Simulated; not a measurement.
Theory: DFT PBE, scalar-relativistic, plane waves, PAW. Settings: cutoff 420 eV, Γ-centred meshes spaced at most about 0.3 Å⁻¹, and about 0.25 Å⁻¹ or finer for metals (2π included), Gaussian smearing. No spin polarisation.

Temperature and zero-point effects are left out.

Compare these two cells of Be2CdO3, each relaxed at this level.

A.

```
CELL_PARAMETERS angstrom
2.66446 -3.87043 0.00000
2.66446 3.87043 0.00000
0.00000 0.00000 2.79941
ATOMIC_POSITIONS crystal
Be 0.64328 0.35672 0.00000
Be 0.35672 0.64328 0.00000
Cd 0.00000 0.00000 0.00000
O 0.00000 0.50000 0.00000
O 0.50000 0.00000 0.00000
O 0.50000 0.50000 0.50000
```

B.

```
CELL_PARAMETERS angstrom
2.93934 0.00000 0.00000
-1.46967 2.54554 0.00000
0.00000 0.00000 7.76722
ATOMIC_POSITIONS crystal
Be 0.66667 0.33333 0.63391
Be 0.33333 0.66667 0.35468
Cd 0.00000 0.00000 0.00460
O 0.66667 0.33333 0.83656
O 0.33333 0.66667 0.56023
O 0.00000 0.00000 0.28503
```

Problem. Which would you expect to be lower, and how large is the difference?

Solution. B is lower, by 124 meV/atom. A has space group Cmmm (No. 65), 9.6 Å³/atom and no gap on its mesh; B has Be and Cd ordered on zinc blende sites, space group P3m1 (No. 156), 9.7 Å³/atom and a gap of 0.77 eV. Counting O atoms around Be and Cd (those within 1.25 times the shortest such distance or 1.15 times the sum of covalent radii, 1.27 where that leaves under three; a plus sign parts nearer from farther groups), A has Be 2+2, Cd 4 and B has Be 1+3, Cd 4. In A, around Be lie 2 O at 1.57 Å, 2 O at 1.79 Å, 1 Be at 2.22 Å, 3 Cd at 2.76–2.89 Å and 2 Be at 2.80 Å; around Cd lie 4 O at 2.35 Å, 6 Be at 2.76–2.89 Å, 2 Cd at 2.80 Å and 4 O at 3.01 Å; around O on a site of symmetry 2/m lie 2 Be at 1.57 Å and 2 Cd at 2.35 Å; 1 more site not described. In B, around Be on its first site lie 1 O at 1.57 Å and 3 O at 1.79 Å; Cd has 4 O at 2.14–2.18 Å; O on its first site has 1 Be at 1.57 Å and 3 Cd at 2.14 Å; 3 more sites not described. Both come from invented guesses. The lowest form computed isn't among them: it has Be and Cd ordered on wurtzite sites, space group Cmc2_1 (No. 36), 9.3 Å³/atom and lies 251 meV/atom below the best shown.

Kohn–Sham gaps at this level usually fall short of measured ones. Cells relaxed within their symmetry can be saddle points. Some types were kept out of the candidates beforehand, so the set may lack a known form.
